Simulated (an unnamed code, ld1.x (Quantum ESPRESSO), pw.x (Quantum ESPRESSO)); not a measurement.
# From atom to crystal: TM potential for Be (Z = 4)

beryllium, norm-conserving Troullier–Martins (Kleinman–Bylander form), made with ld1.x (Quantum ESPRESSO) 7.5 (PBEsol, scalar-relativistic). Core [He], reference 2s1 2p0 (charge +1). Waves: 2p (bound, empty): rc 2.60 bohr; 2s (bound): rc 1.50 bohr. Local part: the s channel. Core correction: Bessel-smoothed model core, default radius (core density twice the valence density).

Atomic tests: cutoffs needed: 10 Ry and 18 Ry (the cutoffs (Ry, on a coarse ladder) from which the occupation-weighted sum of valence levels, in a spherical-Bessel basis at the reference potential, stays within 10 and 1 mRy of its value at 400 Ry); ghost test: no extra level below or beside the all-electron valence levels (p, s, d, f tested) (spherical-Bessel basis up to 400 Ry, 20 bohr box); largest excitation error: +18 meV (all-electron minus pseudo) for 2s0 2p2, out of 5 test configurations.

Crystal test: diamond Be in pw.x 7.5, no spin, 9³ k-points, Fermi–Dirac smearing 0.01 Ry, cutoffs 50/200 Ry. The reference is all-electron LAPW (unnamed code) with the same functional, mesh and smearing; V0 and B0 come from Birch–Murnaghan fits to the pressures at five volumes. Errors are pseudo minus all-electron; Δ is the rms difference of the E(V) curves that follow from these fits, minima aligned, over ±6 % about the mean V0. Mesh and smearing are coarse, so the numbers serve the comparison and aren't converged zero-temperature values; the lattice is a test structure that the element need not adopt.

All-electron: a0 = 4.877 Å (V0 = 14.50 Å³/atom), B0 = 45.0 GPa.

Task: How far does the potential miss the all-electron equation of state?

Result: mean pressure error (GPa): -0.40; a0 (Å): 4.862; a0 error (%): -0.30; B0 error (%): -0.0; Δ (meV/atom): 1.3. The largest radius (2.60 bohr) exceeds half the bond length (2.00 bohr), so the spheres overlap, which is one possible source of error among others.

```json
{"V (Å³/atom)": "13.806", "P all-electron (GPa)": "2.39", "P pseudo (GPa)": "1.91"}
{"V (Å³/atom)": "14.170", "P all-electron (GPa)": "1.07", "P pseudo (GPa)": "0.63"}
{"V (Å³/atom)": "14.533", "P all-electron (GPa)": "-0.11", "P pseudo (GPa)": "-0.52"}
{"V (Å³/atom)": "14.896", "P all-electron (GPa)": "-1.17", "P pseudo (GPa)": "-1.54"}
{"V (Å³/atom)": "15.260", "P all-electron (GPa)": "-2.12", "P pseudo (GPa)": "-2.46"}
```

Task: At the middle volume, how do free energy and pressure move when the wave cutoff is lowered (ecutrho kept at four times it)?

Result:

| cutoff (Ry) | shift of F (meV/atom) | shift of P (GPa) |
| --- | --- | --- |
| 22 | +13.9 | +0.07 |
| 30 | +6.6 | -0.19 |
| 40 | +0.6 | -0.07 |

Input at the middle volume:

```
&control
  calculation='scf', prefix='x', pseudo_dir='./', outdir='./tmp', tstress=.true., disk_io='none'
/
&system
  ibrav=0, nat=2, ntyp=1, ecutwfc=50, ecutrho=200, nbnd=9,
  occupations='smearing', smearing='fd', degauss=0.01
/
&electrons
  conv_thr=1e-09, mixing_beta=0.4, electron_maxstep=70
/
ATOMIC_SPECIES
Be 1.0 Be.UPF
CELL_PARAMETERS angstrom
  0.00000000 2.44034798 2.44034798
  2.44034798 0.00000000 2.44034798
  2.44034798 2.44034798 0.00000000
ATOMIC_POSITIONS crystal
Be 0.0000 0.0000 0.0000
Be 0.2500 0.2500 0.2500
K_POINTS automatic
9 9 9 0 0 0
```

```bash
pw.x < Be.scf.in > Be.scf.out
```

Lines of the output:

```
Message from routine setup:
     using ibrav=0 with symmetry is DISCOURAGED, use correct ibrav instead
     lattice parameter (alat)  =       6.5218  a.u.
     unit-cell volume          =     196.1471 (a.u.)^3
     number of electrons       =         4.00
     number of Kohn-Sham states=            9
     kinetic-energy cutoff     =      50.0000  Ry
     charge density cutoff     =     200.0000  Ry
     scf convergence threshold =      1.0E-09
     Exchange-correlation= PBESOL
     number of k points=    35  Fermi-Dirac smearing, width (Ry)=  0.0100
     iteration #  1     ecut=    50.00 Ry     beta= 0.40
     total energy              =      -5.94665680 Ry
     estimated scf accuracy    <       0.00747534 Ry
     iteration #  2     ecut=    50.00 Ry     beta= 0.40
     total energy              =      -5.94606395 Ry
     estimated scf accuracy    <       0.00224478 Ry
     iteration #  3     ecut=    50.00 Ry     beta= 0.40
     total energy              =      -5.94619837 Ry
     estimated scf accuracy    <       0.00000869 Ry
     iteration #  4     ecut=    50.00 Ry     beta= 0.40
     total energy              =      -5.94619952 Ry
     estimated scf accuracy    <       0.00000381 Ry
     iteration #  5     ecut=    50.00 Ry     beta= 0.40
     total energy              =      -5.94619974 Ry
     estimated scf accuracy    <          8.1E-09 Ry
     iteration #  6     ecut=    50.00 Ry     beta= 0.40
     total energy              =      -5.94619974 Ry
     estimated scf accuracy    <          1.3E-09 Ry
     iteration #  7     ecut=    50.00 Ry     beta= 0.40
     the Fermi energy is     2.3955 ev
!    total energy              =      -5.94619974 Ry
     estimated scf accuracy    <          7.2E-12 Ry
     smearing contrib. (-TS)   =      -0.00414900 Ry
     The total energy is F=E-TS. E is the sum of the following terms:
     one-electron contribution =       2.35572711 Ry
     hartree contribution      =       0.11281123 Ry
     xc contribution           =      -3.73818857 Ry
     ewald contribution        =      -4.67240051 Ry
     convergence has been achieved in   7 iterations
          total   stress  (Ry/bohr**3)                   (kbar)     P=       -5.15
     Message from routine punch:
     Nothing written, as per user request (disk_io='none')
```

The run at the middle volume (35 k-points, 7 iterations) took about 3.2 s on one core of a shared host (Neoverse-V1, 32 threads, 247 GiB, load 20).
